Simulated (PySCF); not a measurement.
A run of PySCF 2.14.0 is set up as follows.

run.py

```python
import json
import numpy as np
from pyscf.pbc import gto, scf, dft, df
from pyscf.pbc.tools import pyscf_ase
from ase.io import read

atoms = read('POSCAR')
cell = pyscf_ase.cell_from_ase(atoms)
cell.basis = 'cc-pvdz'
cell.exp_to_discard = 0
cell.precision = 1e-08
cell.max_memory = 2520  # MB
cell.verbose = 4
cell.build()

res = {}
kpts = cell.make_kpts([1, 1, 1])
mf = dft.KRKS(cell, kpts, xc='pbe0', exxdiv='ewald')
mf = mf.density_fit()
mf.with_df._cderi = 'cderi.h5'  # three-centre integrals saved by an earlier run on this cell, basis and mesh
mf.conv_tol = 1e-08
mf.max_cycle = 60

mf.kernel()
res.update(converged=bool(mf.converged), e_tot=mf.e_tot, nelec=cell.nelectron, nao=cell.nao, mesh=list(map(int, cell.mesh)), a=cell.lattice_vectors().tolist(), coords=cell.atom_coords().tolist(),
           mo_energy=[np.real(x).tolist() for x in mf.mo_energy], mo_occ=[np.real(x).tolist() for x in mf.mo_occ])
import h5py
print('fit functions by k pair:', sorted({v['0'].shape[0] for v in h5py.File(mf.with_df._cderi)['j3c'].values()}))
res.update(kpts=cell.get_scaled_kpts(kpts).tolist())
res['parts'] = {k: float(np.real(v)) for k, v in mf.scf_summary.items() if np.isscalar(v)}
json.dump(res, open('results.json', 'w'))
if not mf.converged:
    raise SystemExit('SCF not converged')

print('levels (eV)')
for i, kp in enumerate(res['kpts'][:40]):
    print('k %7.4f %7.4f %7.4f  ' % tuple(kp), ' '.join('%.3f' % (x * 27.211386) for x in res['mo_energy'][i][:12]))

# Mulliken populations
dm, s = np.asarray(mf.make_rdm1()), np.asarray(mf.get_ovlp())
sites = cell.aoslice_by_atom()[:, 2:]
tot = np.einsum('kij,kji->i', dm, s).real / len(kpts)
res['mulliken'] = [cell.atom_charge(i) - tot[a0:a1].sum() for i, (a0, a1) in enumerate(sites)]
print('Mulliken charges', np.round(res['mulliken'], 5))

from pyscf.pbc import tdscf
td = tdscf.KTDA(mf)
td.nstates = 5
td.kshift_lst = [0]
td.conv_tol = 1e-5
td.kernel()
res.update(excitations=np.real(td.e[0]).tolist(), post_converged=bool(np.all(td.converged)))
res['done'] = True
json.dump(res, open('results.json', 'w'))
```

The input POSCAR:

```
CO
1.0
   10.0000000000      0.0000000000      0.0000000000
    0.0000000000     10.0000000000      0.0000000000
    0.0000000000      0.0000000000     10.0000000000
C O
1 1
Direct
    0.5492900000      0.4865900000      0.5281200000
    0.4533100000      0.5176100000      0.4786800000
```

Potentials or basis: cc-pvdz (all-electron).

Command:

```sh
$ OMP_NUM_THREADS=2 python -u run.py > log
```

What does it give for the Mulliken charges?

C -0.01; O +0.01 e.

What does it give for the gap between the frontier levels?

10.20 eV.

Lowest excitation energies (eV): 8.84, 8.84, 9.99, 10.43, 10.43

Caveat: the basis is small and the box finite, so much correlation energy is missing and levels can be off by tenths of an eV; the iterative solver can pass over a root and still report convergence; this is a molecule in a periodic box at the Γ point, so its band gap is the HOMO-LUMO gap; total energy, band gap and charges are those of the mean-field reference; the basis of atomic orbitals isn't converged, which shifts pressures, moduli and gaps.

Cost: the PySCF run behind this (2 atoms in its input) took 5.4 s on 2 threads of Intel Xeon at 2.7 GHz. The host was shared with other jobs, which can slow a run.
